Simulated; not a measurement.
Theory: DFT PBE, scalar-relativistic, plane waves, PAW. Settings: cutoff 420 eV, Γ-centred meshes spaced at most about 0.3 Å⁻¹, and about 0.25 Å⁻¹ or finer for metals (2π included), Gaussian smearing. No spin polarisation.

All energies are static (0 K, no zero-point motion).

**Question.** Order these relaxed structures of La2AlN2 by energy, lowest first, with the energy over the lowest of them.
A.

```cif
data_structure
_symmetry_space_group_name_H-M 'P-3m1'
_symmetry_Int_Tables_number 164
_cell_length_a 4.0621
_cell_length_b 4.0621
_cell_length_c 8.7568
_cell_angle_alpha 90.000
_cell_angle_beta 90.000
_cell_angle_gamma 120.000
_cell_volume 125.14
loop_
_atom_site_label
_atom_site_type_symbol
_atom_site_symmetry_multiplicity
_atom_site_Wyckoff_symbol
_atom_site_fract_x
_atom_site_fract_y
_atom_site_fract_z
_atom_site_occupancy
La1 La 2 d 0.66667 0.33333 0.66170 1
Al1 Al 1 a 0.00000 0.00000 0.00000 1
N1 N 2 d 0.66667 0.33333 0.38366 1
```

B.

```cif
data_structure
_symmetry_space_group_name_H-M 'I4/mmm'
_symmetry_Int_Tables_number 139
_cell_length_a 3.7968
_cell_length_b 3.7968
_cell_length_c 12.6546
_cell_angle_alpha 90.000
_cell_angle_beta 90.000
_cell_angle_gamma 90.000
_cell_volume 182.43
loop_
_atom_site_label
_atom_site_type_symbol
_atom_site_symmetry_multiplicity
_atom_site_Wyckoff_symbol
_atom_site_fract_x
_atom_site_fract_y
_atom_site_fract_z
_atom_site_occupancy
La1 La 4 e 0.50000 0.50000 0.34915 1
Al1 Al 2 b 0.50000 0.50000 0.00000 1
N1 N 4 e 0.50000 0.50000 0.15529 1
```

C.

```cif
data_structure
_symmetry_space_group_name_H-M 'P4/mmm'
_symmetry_Int_Tables_number 123
_cell_length_a 3.7548
_cell_length_b 3.7548
_cell_length_c 8.0846
_cell_angle_alpha 90.000
_cell_angle_beta 90.000
_cell_angle_gamma 90.000
_cell_volume 113.98
loop_
_atom_site_label
_atom_site_type_symbol
_atom_site_symmetry_multiplicity
_atom_site_Wyckoff_symbol
_atom_site_fract_x
_atom_site_fract_y
_atom_site_fract_z
_atom_site_occupancy
La1 La 2 h 0.50000 0.50000 0.30346 1
Al1 Al 1 a 0.00000 0.00000 0.00000 1
N1 N 2 e 0.50000 0.00000 0.50000 1
```

D.

```cif
data_structure
_symmetry_space_group_name_H-M 'I4/mmm'
_symmetry_Int_Tables_number 139
_cell_length_a 4.3942
_cell_length_b 4.3942
_cell_length_c 11.9668
_cell_angle_alpha 90.000
_cell_angle_beta 90.000
_cell_angle_gamma 90.000
_cell_volume 231.07
loop_
_atom_site_label
_atom_site_type_symbol
_atom_site_symmetry_multiplicity
_atom_site_Wyckoff_symbol
_atom_site_fract_x
_atom_site_fract_y
_atom_site_fract_z
_atom_site_occupancy
La1 La 4 e 0.00000 0.00000 0.33096 1
Al1 Al 2 a 0.00000 0.00000 0.00000 1
N1 N 4 d 0.00000 0.50000 0.25000 1
```

**Answer.** B (0 meV/atom), A (474 meV/atom), D (496 meV/atom), C (1000 meV/atom). Forms: B I4/mmm; A P-3m1; D I4/mmm; C P4/mmm. Counting N atoms around Al and La (those within 1.25 times the shortest such distance or 1.15 times the sum of covalent radii, 1.27 where that leaves under three; a plus sign parts nearer from farther groups; the shortest distance is added where it exceeds 1.18 times the sum of covalent radii): B has La 1+4, Al 2; A has La 4, Al 6 from 4.1 Å; D has La 4, Al 8 from 3.7 Å; C has La 4, Al 8 from 4.5 Å. All come from invented guesses.

The k mesh leaves some 4 meV/atom of noise in the energy of each metallic cell. In I4/mmm at 18.2 Å³/atom, P-3m1, I4/mmm at 23.1 Å³/atom, P4/mmm an odd number of electrons in the primitive cell allows no gap without spin; a larger cell or a magnetic state could open one. Cells relaxed within their symmetry can be saddle points. Some structure types and database cells were kept out of the candidates from the start, so a known form may be missing.
